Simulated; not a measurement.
Level of theory: DFT PBE+D3(BJ), scalar-relativistic, plane waves, PAW. All cells share a 420 eV cutoff and Γ-centred k meshes spaced at most about 0.3 Å⁻¹ (about 0.25 or finer for metals, 2π included). No spin polarisation in the final relaxations.

Temperature and zero-point effects are left out. All come from trial cells, and lower structures may exist.

Task: These unrelaxed guesses for HC₂ are each relaxed within their symmetry. Order them by the energy at which they end, lowest first.
1.

```
H C
1.0
     3.22787    0.00000    0.00000
    -1.61394    2.79542    0.00000
     0.00000    0.00000    3.47875
H C
1 2
Direct
  0.00000 0.00000 0.00000
  0.33333 0.66667 0.50000
  0.66667 0.33333 0.50000
```

2.

```
H C
1.0
     3.05617    0.00000    0.00000
     0.00000    3.05617    0.00000
     0.00000    0.00000    6.16407
H C
2 4
Direct
  0.00000 0.50000 0.72675
  0.50000 0.00000 0.27325
  0.00000 0.50000 0.36496
  0.50000 0.00000 0.63504
  0.00000 0.00000 0.00000
  0.50000 0.50000 0.00000
```

3.

```
H C
1.0
    -2.95368    2.95368    2.39174
     2.95368   -2.95368    2.39174
     2.95368    2.95368   -2.39174
H C
2 4
Direct
  0.25000 0.25000 0.00000
  0.75000 0.75000 0.00000
  0.66441 0.16441 0.82882
  0.16441 0.33559 0.50000
  0.83559 0.66441 0.50000
  0.33559 0.83559 0.17118
```

Result: 1 (ends in P6/mmm, 0 meV/atom), 3 (ends in P4/mmm, 170 meV/atom), 2 (ends in P4/nmm, 0.68 eV/atom). Even the lowest end lies +0.75 eV/atom against the elements.

In P6/mmm, P4/mmm an odd number of electrons in the primitive cell allows no gap without spin; a larger cell or a magnetic state could open one. H stands nearly free of neighbours here, and without spin polarisation the energy of such atoms comes out too high. With hydrogen, zero-point motion can shift such differences by 10 meV/atom or more. A magnetic state wasn't ruled out in cells without spin, among them P6/mmm. Cells relaxed within their symmetry can be saddle points. Some candidate types were left out of the draw beforehand, so a known form may be missing.

Time and hardware: 3 of the runs behind this (PBE+D3(BJ) cell relaxation; inputs of 3 to 6 atoms) needed 36 s to 2.6 min of wall time each, on one thread of Intel Xeon at 2.5 GHz (Skylake/Cascade Lake). Launch command: `dft run input.yaml --threads 1 --pin off --max-ram 2560MiB --backend cpu --events-out ev --progress --plain --runs-dir out`. The hosts were shared, and the program was a development build.
